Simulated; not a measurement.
# Th2N3 (001): surface energy and levels, part 3 of 3

This session takes Th2N3 and sets out to cut the (001) surface, relax it and get its surface energy and levels.

DFT PBE, scalar-relativistic, plane waves, PAW. The steps go on from the part before.

## Step 6: All atoms of the slab relaxed

Contents of input.yaml:

```yaml
crystal:
  lattice:
    - [3.9148184088, 0.0, 0.0]
    - [-1.9574092044, 3.3903321932, 0.0]
    - [0.0, 0.0, 25.5565717144]
  atoms:
    - { symbol: "N", position: [0.3333333333, 0.6666666667, 0.2934665918] }
    - { symbol: Th, position: [0.6666666667, 0.3333333333, 0.3197790118] }
    - { symbol: "N", position: [0.0, 0.0, 0.3797156611] }
    - { symbol: Th, position: [0.3333333333, 0.6666666667, 0.4396523103] }
    - { symbol: "N", position: [0.6666666667, 0.3333333333, 0.4659647303] }
    - { symbol: "N", position: [0.3333333333, 0.6666666667, 0.5340352697] }
    - { symbol: Th, position: [0.6666666667, 0.3333333333, 0.5603476897] }
    - { symbol: "N", position: [0.0, 0.0, 0.6202843389] }
    - { symbol: Th, position: [0.3333333333, 0.6666666667, 0.6802209882] }
    - { symbol: "N", position: [0.6666666667, 0.3333333333, 0.7065334082] }
basis:
  ecutwfc: 420
kpoints:
  mp_grid: { grid: [9, 9, 1] }
hamiltonian:
  xc: pbe
scf:
  occupations: { method: gaussian, width: 0.1 }
output:
  forces: true
  eigenvalues: true
  write_density: true
  write_potential: true
  elf: true
  volumetric_format: npy
relax:
  adjacent_minimum: "off"
  f_tol: 0.02
  max_steps: 60
efield:
  axis: 3
  dipole_correction: true
  ramp_width: 0.04
```

The run is started by

```bash
dft run input.yaml --threads 2 --pin off --max-ram 5632MiB --backend cpu --events-out ev --progress --plain --runs-dir out
```

Output:

```text
Warning: RAYON_NUM_THREADS=2 ignored (pool sized by the plan → 2); use --threads N
Engine: dft, aarch64-unknown-linux-gnu
Pseudopotentials: kind: paw
Pseudopotential: N, paw, valence charge 5, recommended cutoff 420 eV (normal), N.paw
Pseudopotential: Th, paw, valence charge 12, recommended cutoff 420 eV (normal), Th.paw
Functional definition: PBE
  parameter kappa = 0.804
  parameter beta = 0.06672455060314922
  exchange = pbe_x(kappa = kappa, mu = beta*pi^2/3)
  correlation = pbe_c(beta = beta)
Crystal: 10 atoms, lattice volume = 339.200 Å³
Basis set: ecut = 420 eV, 6721 PW (Γ), exchange–correlation on 54×54×360 points (8 copies of the dense FFT grid, shifted against one another)
Bands: 49, of which v1, the nominal top of the filled ones, is band 39 counted from 1 (38 counted from 0)
Symmetry: 6 space group operations
k-points: 12 of 81 (time reversal used)
Non-local potential: N, projectors of the file, l = 0: 2, l = 1: 2, l = 2: 1
Non-local potential: Th, projectors of the file, l = 0: 3, l = 1: 2, l = 2: 2, l = 3: 3
PAW form: soft (Blöchl's): semilocal exchange-correlation on the pseudo side does not see the compensation charge
PAW one-centre angular grid: N, 110 points (default); XC on 64 Gauss nodes
PAW one-centre angular grid: Th, 590 points (default); XC on 64 Gauss nodes
Initial density: superposition of atomic densities (neutral atoms: chi_scale 0, normalization atom), corrected by the library's trained network
Initial wavefunctions: pseudopotential atomic-orbital guess
Functional: x = pbe(κ = 0.804, μ = 0.2195149727645171), c = pbe(β = 0.06672455060314922)
SCF iter   1: F=—  HF=-55250.270964 eV  |F-HF|=—  |Δ(HF+E_count)|=         —  Δρ=7.47e-3  dr2=7.89e-1  ethr=1.77e-3  p=0.000 e·Å  D=4.31e-14 V/Å  ΔV_dip=-0.00 eV  dr2_dipole=1.74e-8  V_vac-E_F(+/−)=4.54/4.54 eV  ⟨swp⟩=6.4  Hψ=2695  notcnv=0  defer=18
efield: sawtooth ramp at fractional position 0.9800 (placed from the atoms, in the widest stretch of the axis that holds none; the zero of the levels goes with the place), width 0.0400; the density the first Hamiltonian is built on has a dipole p = 0.000 e·Å; the dipole correction subtracts the counter field D = 4.31e-14 V/Å, which shifts the + side's vacuum level by -0.00 eV against the − side's; the planar-averaged density in the ramp window peaks in size at 3.4e-5 e/Å³
preconditioner: auto → LDOS  [metal: Δε(μ)=0.029 eV  Ē_g=11.229 eV  σ=0.100 eV  W_gap=0.16  n_scr=70 (ndim 8)  ℏωp=16.9 eV  f_vac=0.474  D(μ)=12.97/eV (n_scr^D=110)  β→1.0]
SCF iter   2: F=—  HF=-55250.242983 eV  |F-HF|=—  |Δ(HF+E_count)|=   2.80e-2  Δρ=2.85e-3  dr2=9.20e-2  ethr=1.01e-3  p=0.000 e·Å  D=1.45e-5 V/Å  ΔV_dip=-0.00 eV  dr2_dipole=2.23e-7  V_vac-E_F(+/−)=5.08/5.09 eV  ⟨swp⟩=2.1  Hψ=762  notcnv=0  defer=29
SCF iter   3: F=—  HF=-55250.247283 eV  |F-HF|=—  |Δ(HF+E_count)|=   4.30e-3  Δρ=1.01e-3  dr2=1.44e-2  ethr=1.18e-4  p=0.000 e·Å  D=1.68e-6 V/Å  ΔV_dip=-0.00 eV  dr2_dipole=2.92e-8  V_vac-E_F(+/−)=5.19/5.19 eV  ⟨swp⟩=1.4  Hψ=605  notcnv=0  defer=29
SCF iter   4: F=—  HF=-55250.247852 eV  |F-HF|=—  |Δ(HF+E_count)|=   5.68e-4  Δρ=2.03e-4  dr2=1.85e-4  ethr=1.84e-5  p=-0.000 e·Å  D=-6.83e-7 V/Å  ΔV_dip=0.00 eV  dr2_dipole=1.65e-10  V_vac-E_F(+/−)=5.23/5.23 eV  ⟨swp⟩=2.2  Hψ=820  notcnv=0  defer=29
SCF iter   5: F=—  HF=-55250.247988 eV  |F-HF|=—  |Δ(HF+E_count)|=   1.37e-4  Δρ=7.18e-5  dr2=3.50e-5  ethr=2.37e-7  p=-0.000 e·Å  D=-1.28e-7 V/Å  ΔV_dip=0.00 eV  dr2_dipole=2.80e-10  V_vac-E_F(+/−)=5.22/5.22 eV  ⟨swp⟩=2.4  Hψ=1027  notcnv=0  defer=29
iter 6 did not close the SCF: its close was put off until two iterations running show no level that it waits for move by more than its bar (scf_convergence_deferred on its scf_iter line)
SCF iter   6: F=-55250.247983 eV  HF=-55250.247987 eV  |F-HF|=3.84e-6  |Δ(HF+E_count)|=   1.39e-6  Δρ=3.16e-5  dr2=6.69e-6  ethr=1.28e-8  p=0.000 e·Å  D=1.55e-7 V/Å  ΔV_dip=-0.00 eV  dr2_dipole=4.02e-12  V_vac-E_F(+/−)=5.22/5.22 eV  ⟨swp⟩=31.4  Hψ=7834  notcnv=0
iter 7 did not close the SCF: its close was put off until two iterations running show no level that it waits for move by more than its bar (scf_convergence_deferred on its scf_iter line)
SCF iter   7: F=-55250.247985 eV  HF=-55250.247988 eV  |F-HF|=2.24e-6  |Δ(HF+E_count)|=   7.01e-7  Δρ=1.80e-5  dr2=3.09e-6  ethr=8.58e-9  p=0.000 e·Å  D=2.17e-7 V/Å  ΔV_dip=-0.00 eV  dr2_dipole=4.54e-14  V_vac-E_F(+/−)=5.21/5.21 eV  ⟨swp⟩=12.3  Hψ=5529  notcnv=0
SCF iter   8: F=-55250.247987 eV  HF=-55250.247988 eV  |F-HF|=4.16e-7  |Δ(HF+E_count)|=   4.56e-8  Δρ=9.94e-6  dr2=7.84e-7  ethr=3.96e-9  p=0.000 e·Å  D=1.65e-7 V/Å  ΔV_dip=-0.00 eV  dr2_dipole=3.31e-12  V_vac-E_F(+/−)=5.21/5.21 eV  ⟨swp⟩=12.4  Hψ=5334  notcnv=0
SCF 1 converged in 8 iterations: F = -55250.247987 eV  dr2 = 7.84e-7
relax step   1: F+E_penalty+E_count = -55250.24798715 eV  Δ(F+E_penalty+E_count) = +0.000e0 eV  max|allowed force component| = 4.866e-1 eV/Å  Δτ_max = 0.0000 Å  (8 SCF iters, dr2 threshold 1.00e-5 eV, accepted)
[... 14 lines left out ...]
relax step   2: F+E_penalty+E_count = -55250.20095979 eV  Δ(F+E_penalty+E_count) = +4.703e-2 eV  max|allowed force component| = 6.087e-1 eV/Å  Δτ_max = 0.1907 Å  (8 SCF iters, dr2 threshold 1.48e-5 eV, rejected (line search))
[... 14 lines left out ...]
relax step   3: F+E_penalty+E_count = -55250.29263901 eV  Δ(F+E_penalty+E_count) = -4.465e-2 eV  max|allowed force component| = 4.649e-2 eV/Å  Δτ_max = 0.0918 Å  (10 SCF iters, accepted)
[... 11 lines left out ...]
relax step   4: F+E_penalty+E_count = -55250.29390428 eV  Δ(F+E_penalty+E_count) = -1.265e-3 eV  max|allowed force component| = 4.170e-2 eV/Å  Δτ_max = 0.0177 Å  (8 SCF iters, accepted)
[... 11 lines left out ...]
relax step   5: F+E_penalty+E_count = -55250.29436521 eV  Δ(F+E_penalty+E_count) = -4.609e-4 eV  max|allowed force component| = 1.965e-2 eV/Å  Δτ_max = 0.0067 Å  (8 SCF iters, accepted)
WARN: The output density's exchange-correlation potential varies sharply where the density is thin. Do not read a vacuum level from v_tot or v_xc, or from such a field of the output density. On a cell that repeats whose density bears no net charge and no dipole along the vacuum's axis use v_es (v_loc + v_h of the components); under efield.dipole_correction with no amplitude use v_es + v_field, which holds any external_charges[].barrier, or the levels of the report's work_function block, which leave it out; under a non-zero efield.amplitude the vacuum is tilted and has no level; on a cell that repeats and bears such a dipole with no correction it is tilted too, and efield.dipole_correction with no amplitude gives each side of its ramp a level where efield: is served; in a cell that repeats whose density bears a net charge (total_charge, or a fill off its count) it is curved and has none; of a slab under crystal.periodic whose density bears no net charge use v_es, which has a level on each side, short of where the two are joined; of another it falls or rises all the way out and has none; of a slab beside external_charges read slab_vacuum_level instead, which it has where they leave it neutral. The grid or the basis barely resolves most such structure, and the values can differ between equally converged runs; as a rule a tighter scf.convergence.dr2_threshold does not remove it. Where the density itself ripples (under the LDA too) a higher basis.ecutwfc lessens it. The files hold the spikes' plane waves up to the density's cutoff. Files: v_tot_of_output_density and the like, and their columns of v_z.tsv (output.write_potential); v_xc_of_output_density and the like, and their columns of v_comp_z.tsv (output.write_potential_components). Measured: with its Gaussian average of σ = 0.25 Å subtracted twice, the exchange-correlation potential is over 0.1 eV at 2 of the grid points where the equally averaged density (valence and model cores) is under 1e-3 e/Å³, and 0.162 eV at the most among them, at an averaged density of 3.8e-8 e/Å³. The input density's (outcome.potential() and, of a run that writes arrays, v_tot and v_xc) is over 0.1 eV, so measured, at 12 points of its own thin density, 0.166 eV at the most. See output.write_potential in the manual, Limitations
SCF converged after 8 iterations
Free energy (F): -55250.294365 eV
Harris-Foulkes:  -55250.294365 eV  (|F-HF|=8.66e-10)
Internal energy: -55250.229382 eV  (E = F + TS)
E sigma→0 (E₀):  -55250.261873 eV
Entropy (-TS):   -0.064984 eV (-6.498 meV/atom)
Fermi energy:    3.797245 eV
Dipole field:    D = -0.000000 V/Å  (p = -0.000000 e·Å, saw-weighted, corrected)
Work function:   Φ+ = 4.8152 eV   Φ− = 4.8152 eV
Levels:          The Fermi level and band energies are counted from a zero that moves with the ramp; work functions are not
--- Per-component energies (eV) ---
  E_band       = -564.799050
  E_kinetic    = 1679.366780
  E_local      = -51490.433437  (includes V_loc(G=0)·N_el)
  E_nonlocal   = 912.666718
  E_hartree    = 24899.908838
  E_xc         = -1915.831200
  E_vxc        = -1167.567978  (∫ρ·V_xc dr)
  E_paw        = -48956.513805  (= ΣΔE_a)
  E_vpaw       = -298.636190  (= ΣTr[D̂ρ^β])
  E_aug_tail   = 0.000539  (compensation charges beyond the density's cutoff)
  E_efield     = 0.000000  (sawtooth field / dipole correction)
  E_vefield    = -0.000000  (∫n·V_field dr)
  E_ewald      = 19620.606185
  E_smearing   = -0.064984  (= −TS)
  E_closure    = -0.000000  (closes the sum)
  Σ components = -55250.294365   (vs F -55250.294365, Δ=0.00e0)
--- Forces (eV/Å), atoms counted from 1 ---
  atom   1  N      0.00000000    -0.00000000    -0.00691702
  atom   2  Th    -0.00000000    -0.00000000     0.01264257
  atom   3  N      0.00000000     0.00000000    -0.00270780
  atom   4  Th    -0.00000000     0.00000000    -0.01658469
  atom   5  N      0.00000000     0.00000000     0.01964627
  atom   6  N      0.00000000    -0.00000000    -0.01964568
  atom   7  Th     0.00000000    -0.00000000     0.01659137
  atom   8  N     -0.00000000    -0.00000000     0.00270678
  atom   9  Th    -0.00000000     0.00000000    -0.01264792
  atom  10  N      0.00000000     0.00000000     0.00691638
  max |Σ_I F_I| component: 2.72e-7 eV/Å
--- Band table (eV; the first three rows and the last of 12) ---
  k-point 0: bands = ["-33.7209", "-33.7202", "-33.4448", "-33.3751", "-13.3274", "-12.5872", "-12.2232", "-11.4308", "-11.4308", "-11.4226", "-11.4226", "-11.3380", "-11.2728", "-11.2728", "-11.1009", "-11.1009", "-8.7408", "-8.6100", "-8.2470", "-7.6556", "-6.9153", "-6.3646", "0.6561", "0.6561", "0.8811", "0.9122", "0.9122", "1.5261", "1.5261", "1.5278", "1.6647", "1.6647", "2.1941", "2.8229", "2.9989", "3.3634", "3.3807", "3.3807", "3.4497", "3.4497", "6.6367", "6.7670", "6.8996", "6.9972", "6.9972", "7.0949", "7.0949", "7.4495", "7.7383"]
[... 3 lines left out ...]
--- Relaxed structure (5 steps of the walk, 4 accepted, 0 SCFs on fresh bases) ---
  F+E_penalty+E_count = -55250.29436521 eV   max|allowed force component| = 1.965e-2 eV/Å
  atoms:
    - { symbol: N, position: [0.33333333333333326, 0.6666666666666665, 0.2977211635438575] }
    - { symbol: Th, position: [0.6666666666666665, 0.33333333333333326, 0.32064835660435687] }
    - { symbol: N, position: [1.2428123599294144e-18, 3.55089245694117e-19, 0.3809885432692343] }
    - { symbol: Th, position: [0.33333333333333326, 0.6666666666666665, 0.43929595291275686] }
    - { symbol: N, position: [0.6666666666666665, 0.33333333333333326, 0.46650305870720465] }
    - { symbol: N, position: [0.33333333333333326, 0.6666666666666665, 0.5334969065113436] }
    - { symbol: Th, position: [0.6666666666666665, 0.33333333333333326, 0.5607040032951902] }
    - { symbol: N, position: [-1.2428032722801562e-18, -3.5508664922289876e-19, 0.6190114660382903] }
    - { symbol: Th, position: [0.33333333333333326, 0.6666666666666665, 0.6793516721808746] }
    - { symbol: N, position: [0.6666666666666665, 0.33333333333333326, 0.7022788769368906] }
```

Run time: 76 s. Hardware: 2 threads of Arm Neoverse V2, shared host; peak memory 0.66 GiB.

Step by step:

```
step  E - E(step 1) (eV/cell)  largest force component (eV/Å)
   1                   0.0000                          0.4866
   2                   0.0470                          0.6087
   3                  -0.0447                          0.0465
   4                  -0.0459                          0.0417
   5                  -0.0464                          0.0196
```

Step 1 is the start. Step 2 was tried and not accepted.

Read from this run: work function 4.82 eV.

Plane-averaged electrostatic potential energy of an electron across the slab, counted from the Fermi level:

z (Å), V (eV) and a bar:
```
     1.70       4.82 ##############################
     2.27       4.82 ##############################
     2.56       4.81 ##############################
     3.12       4.81 ##############################
     3.41       4.81 ##############################
     3.98       4.81 ##############################
     4.54       4.81 ##############################
     4.83       4.80 ##############################
     5.40       4.75 ##############################
     5.68       4.69 ##############################
     6.25       4.25 #############################
     6.82       2.17 ###########################
     7.10      -1.61 ######################
     7.67     -15.13 ####
     7.95     -17.99 
     8.52     -13.53 ######
     8.80      -8.17 #############
     9.37      -2.75 ####################
     9.94      -3.59 ###################
    10.22      -3.12 ####################
    10.79     -11.65 ########
    11.07     -15.52 ###
    11.64     -16.05 ###
    12.21      -4.92 #################
    12.49       0.45 ########################
    13.06       0.45 ########################
    13.35      -4.92 #################
    13.91     -16.05 ###
    14.48     -15.52 ###
    14.77     -11.65 ########
    15.33      -3.12 ####################
    15.62      -3.59 ###################
    16.19      -2.75 ####################
    16.75      -8.17 #############
    17.04     -13.53 ######
    17.61     -17.99 
    17.89     -15.13 ####
    18.46      -1.61 ######################
    18.74       2.17 ###########################
    19.31       4.25 #############################
    19.88       4.69 ##############################
    20.16       4.75 ##############################
    20.73       4.80 ##############################
    21.01       4.81 ##############################
    21.58       4.81 ##############################
    22.15       4.81 ##############################
    22.43       4.81 ##############################
    23.00       4.81 ##############################
    23.28       4.82 ##############################
    23.85       4.82 ##############################
```

Density in a lattice plane of the grid's cell (edges 3.91 and 25.56 Å, at 0.333 of the third edge), which holds Th and N.

Ten even steps from ' ' (0.00 e/Å³) to '@' (3.57 e/Å³):
```
            
            
            
            
            
      --@@--
            
      ..::..
      ==::==
        ..  
  ..  ::##::
            
      ::==::
      --==--
            
            
            
            
            
            
```
Columns run along the first of these edges and rows up along the second, over one cell in 6 and 20 even steps from the bottom left corner. Atoms in the plane (fractional): Th at (0.67, 0.32), N at (0.67, 0.47), Th at (0.67, 0.56), N at (0.67, 0.70).

ELF in the same plane.

Values, 12 rows by 6 columns:
```
0.00 0.00 0.00 0.00 0.00 0.00
0.00 0.00 0.00 0.00 0.01 0.00
0.15 0.02 0.16 0.53 0.60 0.53
0.17 0.47 0.20 0.43 0.73 0.43
0.13 0.14 0.15 0.82 0.62 0.81
0.11 0.19 0.12 0.41 0.63 0.41
0.13 0.32 0.15 0.15 0.41 0.16
0.17 0.13 0.20 0.80 0.13 0.78
0.15 0.38 0.16 0.03 0.04 0.03
0.00 0.00 0.00 0.00 0.00 0.00
0.00 0.00 0.00 0.00 0.00 0.00
0.00 0.00 0.00 0.00 0.00 0.00
```
Columns run along the first of these edges and rows up along the second, over one cell in 6 and 12 even steps from the bottom left corner. Atoms in the plane (fractional): Th at (0.67, 0.32), N at (0.67, 0.47), Th at (0.67, 0.56), N at (0.67, 0.70).

Both are smooth fields of the valence electrons: close to the nuclei they are not physical.

Maxima of ELF outside the ion cores: 0.85 in the shell around N, 0.7 Å from N; 0.84 beside N, off the lines to its neighbours, 0.8 Å from N.

## Step 7: What the (001) slab gives

γ = (E_slab − N E_bulk) / (2A); here N = 10 and A = 13.27 Å².

|  | as cut | relaxed |
| --- | --- | --- |
| surface energy, mean of both faces | 1.11 J/m² | 1.08 J/m² |
| work function | 5.21 eV | 4.82 eV |
| dipole along +c (e·Å/cell) | 0.000 | 0.000 |

How the layers moved (bottom to top):

```csv
plane,atoms,"spacing to the next, as cut (Å)",relaxed (Å),change (%),rumpling (Å)
1,N,0.672,0.586,-12.9,0.000
2,Th,1.532,1.542,+0.7,0.000
3,N,1.532,1.490,-2.7,0.000
4,Th,0.672,0.695,+3.4,0.000
5,N,1.740,1.712,-1.6,0.000
6,N,0.672,0.695,+3.4,0.000
7,Th,1.532,1.490,-2.7,0.000
8,N,1.532,1.542,+0.7,0.000
9,Th,0.672,0.586,-12.9,0.000
10,N,,,,0.000
```

## Step 8: Results

This closing draws on all 3 parts.

| quantity | value |
| --- | --- |
| surface energy, (001), cut with N on top | 1.08 J/m² |
| work function, (001), cut with N on top | 4.82 eV |

**Reading.** On (001) the top spacing contracts by 12.9 %, and relaxation gains 0.030 J/m² a face. Spin-orbit coupling is left out for Th. The final runs have no spin polarisation, so no magnetic state was tried and one may lie lower.
